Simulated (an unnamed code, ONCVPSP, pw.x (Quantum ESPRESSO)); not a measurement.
# From atom to crystal: ONCV potential for Ta (Z = 73)

- Element: Ta (Z = 73)
- Generator: ONCVPSP 4.0.1.1 (patched build)
- Type: optimised norm-conserving Vanderbilt (ONCV)
- Functional: PBEsol
- Relativity: scalar-relativistic
- Frozen core: [Kr] 4d10 4f14
- Valence charge: 13
- Reference configuration: 5s2 5p6 5d3 6s1.5 (charge +0.5)
- Partial waves: 5s+6s: rc 1.90 bohr, ncon 4, nbas 8, qcut 6.4 1/bohr, 2 projectors; 5p: rc 1.70 bohr, ncon 4, nbas 7, qcut 6.5 1/bohr, 2 projectors, debl 0.5 Ha; 5d: rc 2.25 bohr, ncon 4, nbas 9, qcut 6.6 1/bohr, 2 projectors, debl 1.3 Ha; f scattering state at 0.14 Ha: rc 2.30 bohr, ncon 5, nbas 9, qcut 5.1 1/bohr, 1 projector
- Local potential: polynomial inside 1.65 bohr (lpopt 5, dvloc0 2 Ha)
- Core correction: Teter function, fcfact 4.75, rcfact 1.45

In the p channel the program set the typed energies aside and used -1.576, 0.250 Ha.

Crystal test: fcc Ta in pw.x 7.5, no spin, 14³ k-points, Fermi–Dirac smearing 0.01 Ry, cutoffs 50/200 Ry. The reference is all-electron LAPW (unnamed code) with the same functional, mesh and smearing; V0 and B0 come from Birch–Murnaghan fits to the pressures at five volumes. Errors are pseudo minus all-electron; Δ is the rms difference of the E(V) curves that follow from these fits, minima aligned, over ±6 % about the mean V0. Mesh and smearing are coarse, so the numbers serve the comparison and aren't converged zero-temperature values; the lattice is a test structure that the element need not adopt.

All-electron: a0 = 4.177 Å (V0 = 18.22 Å³/atom), B0 = 198.7 GPa.

**Question.** How far does the potential miss the all-electron equation of state?

**Answer.** mean pressure error (GPa): +0.09; a0 (Å): 4.178; a0 error (%): +0.02; B0 error (%): +0.6; Δ (meV/atom): 0.4.

| V (Å³/atom) | P all-electron (GPa) | P pseudo (GPa) |
| --- | --- | --- |
| 17.367 | 10.42 | 10.60 |
| 17.824 | 4.57 | 4.70 |
| 18.281 | -0.64 | -0.55 |
| 18.738 | -5.27 | -5.22 |
| 19.195 | -9.40 | -9.38 |

**Question.** At the middle volume, how do free energy and pressure move when the wave cutoff is lowered (ecutrho kept at four times it)?

**Answer.**

```json
{"cutoff (Ry)": "22", "shift of F (meV/atom)": "+1028.5", "shift of P (GPa)": "-22.47"}
{"cutoff (Ry)": "30", "shift of F (meV/atom)": "+263.2", "shift of P (GPa)": "-8.94"}
{"cutoff (Ry)": "40", "shift of F (meV/atom)": "+17.0", "shift of P (GPa)": "-1.52"}
```

Input at the middle volume:

```
&control
  calculation='scf', prefix='x', pseudo_dir='./', outdir='./tmp', tstress=.true., disk_io='none'
/
&system
  ibrav=0, nat=1, ntyp=1, ecutwfc=50, ecutrho=200, nbnd=14,
  occupations='smearing', smearing='fd', degauss=0.01
/
&electrons
  conv_thr=1e-09, mixing_beta=0.4, electron_maxstep=70
/
ATOMIC_SPECIES
Ta 1.0 Ta.UPF
CELL_PARAMETERS angstrom
  0.00000000 2.09085212 2.09085212
  2.09085212 0.00000000 2.09085212
  2.09085212 2.09085212 0.00000000
ATOMIC_POSITIONS crystal
Ta 0.0000 0.0000 0.0000
K_POINTS automatic
14 14 14 0 0 0
```

```bash
pw.x < Ta.scf.in > Ta.scf.out
```

Lines of the output:

```
Message from routine setup:
     using ibrav=0 with symmetry is DISCOURAGED, use correct ibrav instead
     lattice parameter (alat)  =       5.5878  a.u.
     unit-cell volume          =     123.3663 (a.u.)^3
     number of electrons       =        13.00
     number of Kohn-Sham states=           14
     kinetic-energy cutoff     =      50.0000  Ry
     charge density cutoff     =     200.0000  Ry
     scf convergence threshold =      1.0E-09
     Exchange-correlation= PBESOL
     number of k points=   104  Fermi-Dirac smearing, width (Ry)=  0.0100
     iteration #  1     ecut=    50.00 Ry     beta= 0.40
     total energy              =    -131.82945174 Ry
     estimated scf accuracy    <       0.22977418 Ry
     iteration #  2     ecut=    50.00 Ry     beta= 0.40
     total energy              =    -131.82723275 Ry
     estimated scf accuracy    <       0.03103683 Ry
     iteration #  3     ecut=    50.00 Ry     beta= 0.40
     total energy              =    -131.83350539 Ry
     estimated scf accuracy    <       0.00047644 Ry
     iteration #  4     ecut=    50.00 Ry     beta= 0.40
     total energy              =    -131.83352234 Ry
     estimated scf accuracy    <       0.00014050 Ry
     iteration #  5     ecut=    50.00 Ry     beta= 0.40
     total energy              =    -131.83355519 Ry
     estimated scf accuracy    <       0.00000095 Ry
     iteration #  6     ecut=    50.00 Ry     beta= 0.40
     total energy              =    -131.83355537 Ry
     estimated scf accuracy    <       0.00000004 Ry
     iteration #  7     ecut=    50.00 Ry     beta= 0.40
     total energy              =    -131.83355537 Ry
     estimated scf accuracy    <          9.1E-09 Ry
     iteration #  8     ecut=    50.00 Ry     beta= 0.40
     the Fermi energy is    18.3115 ev
!    total energy              =    -131.83355537 Ry
     estimated scf accuracy    <          1.1E-10 Ry
     smearing contrib. (-TS)   =      -0.00554731 Ry
     The total energy is F=E-TS. E is the sum of the following terms:
     one-electron contribution =     -17.66121837 Ry
     hartree contribution      =      15.08821585 Ry
     xc contribution           =     -31.20202489 Ry
     ewald contribution        =     -98.05298065 Ry
     convergence has been achieved in   8 iterations
          total   stress  (Ry/bohr**3)                   (kbar)     P=       -5.52
     Message from routine punch:
     Nothing written, as per user request (disk_io='none')
```

The run at the middle volume (104 k-points, 8 iterations) took about 18 s on one core of a shared host (Neoverse-N1, 64 threads, 124 GiB, load 54).
